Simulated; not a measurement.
Computed with an electronic-structure code, DFT PBE, scalar-relativistic, plane waves, PAW. Settings: cutoff 420 eV, Γ-centred meshes spaced at most about 0.3 Å⁻¹, and about 0.25 Å⁻¹ or finer for metals (2π included), Gaussian smearing. No spin polarisation in the final relaxations.

Temperature and zero-point effects are left out.

Compare these two cells of Cd3S2, each relaxed at this level.

A.

```xyz
5
Lattice="5.6311 0.0000 0.0000 -2.8155 4.8767 0.0000 0.0000 0.0000 5.2148" Properties=species:S:1:pos:R:3 pbc="T T T"
Cd    2.8155    0.0000    0.0000
Cd   -1.4078    2.4383    0.0000
Cd    1.4078    2.4383    0.0000
S     0.0000    0.0000    1.5619
S     0.0000    0.0000    3.6529
```

B.

```xyz
5
Lattice="4.3231 0.0000 0.0000 -2.1615 3.7439 0.0000 0.0000 0.0000 9.9296" Properties=species:S:1:pos:R:3 pbc="T T T"
Cd    0.0000    0.0000    0.0000
Cd    0.0000    2.4959    6.1743
Cd    2.1615    1.2480    3.7554
S     0.0000    2.4959    3.3550
S     2.1615    1.2480    6.5746
```

Question: Which would you expect to be lower, and how large is the difference?

Answer: B is lower, by 0.34 eV/atom. A has space group P6/mmm (No. 191), 28.6 Å³/atom and no gap on its mesh; B has space group P-3m1 (No. 164), 32.1 Å³/atom and a gap of 0.26 eV. Counting S atoms around Cd (those within 1.25 times the shortest such distance or 1.15 times the sum of covalent radii; a plus sign parts nearer from farther groups; the shortest distance is added where it is long for a bond; a slash parts the counts of unlike sites), A has Cd 4 from 3.2 Å and B has Cd 3+1/6 from 4.2 Å. A holds S–S pairs (shortest 2.09 Å); in B the shortest S–S distance is 4.07 Å. In A, Cd has 4 Cd at 2.82 Å and 4 S at 3.22 Å; around S lie 1 S at 2.09 Å, 1 S at 3.12 Å and 6 Cd at 3.22 Å. In B, around Cd on a site of symmetry -3m lie 6 S at 4.18 Å and 12 Cd at 4.32–4.51 Å (long contacts); Cd on a site of symmetry 3m is surrounded by 3 S at 2.53 Å, 1 S at 2.82 Å, 3 Cd at 3.48 Å and 9 Cd at 4.32–4.51 Å; S is surrounded by 3 Cd at 2.53 Å, 1 Cd at 2.82 Å, 3 S at 4.07 Å and 3 Cd at 4.18 Å. Both come from invented guesses.

No dispersion correction is applied, so the spacing and binding between layers, chains or molecules are poorly described (P-3m1), and this can change margins and order among such cells. Kohn–Sham gaps at this level usually fall short of measured ones. Cells relaxed within their symmetry can be saddle points.

Cost: of two of the runs behind this (PBE cell relaxation; inputs of 5 atoms), the shorter took 95 s of wall time and the longer 2.2 min, on one thread of Intel Xeon Platinum 8488C (Sapphire Rapids). Launch command: `dft run input.yaml --threads 1 --pin off --max-ram 2560MiB --backend cpu --events-out ev --progress --plain --runs-dir out`. The hosts were shared, so the times are rough. The program was a development build.
